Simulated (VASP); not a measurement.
**CaS (strained CsCl): one PBE single-point calculation in two programs**

```xyz
2
Lattice="3.5399 0.0630 0.0630 0.0630 3.5399 0.0630 0.0630 0.0630 3.5399" Properties=species:S:1:pos:R:3 pbc="T T T"
Ca    0.0000    0.0000    0.0000
S     1.8330    1.8330    1.8330
```

Datasets and cutoffs are each program's own. VASP's cell holds 16 valence electrons and the unnamed code's 16. The unnamed code's stress includes a Pulay correction; VASP's doesn't.

Cutoffs: 520 eV in VASP, 420 eV in the unnamed code. k meshes: 8×8×8 and 8×8×8.

```json
{"": "gap between bands v and c", "VASP": "1.41 eV", "unnamed code": "1.41 eV"}
{"": "least direct gap", "VASP": "1.41 eV", "unnamed code": "1.41 eV"}
{"": "pressure", "VASP": "-2.1 GPa", "unnamed code": "-2.2 GPa"}
```

Band v is the last that the valence electrons fill when counted band by band, and c is the next. Levels in eV from the top of v, the unnamed code:

```tsv
point	v−1	v	c	c+1
Γ	-0.74	-0.58	1.60	1.60
X	-1.03	-0.74	2.61	5.08
M	-3.03	0.00	1.41	3.42
R	-3.31	-3.31	4.39	4.95
```

VASP:

```csv
point,v−1,v,c,c+1
Γ,-0.74,-0.58,1.59,1.59
X,-1.03,-0.74,2.61,5.08
M,-3.03,0.00,1.41,3.42
R,-3.31,-3.31,4.40,4.96
```

The PBE single point behind this (2 atoms in its input) took 43 s of wall time on one MPI rank of Intel Xeon Platinum 8488C. Command: `mpirun -np 1 vasp_std`. The host was shared, so the time is rough.
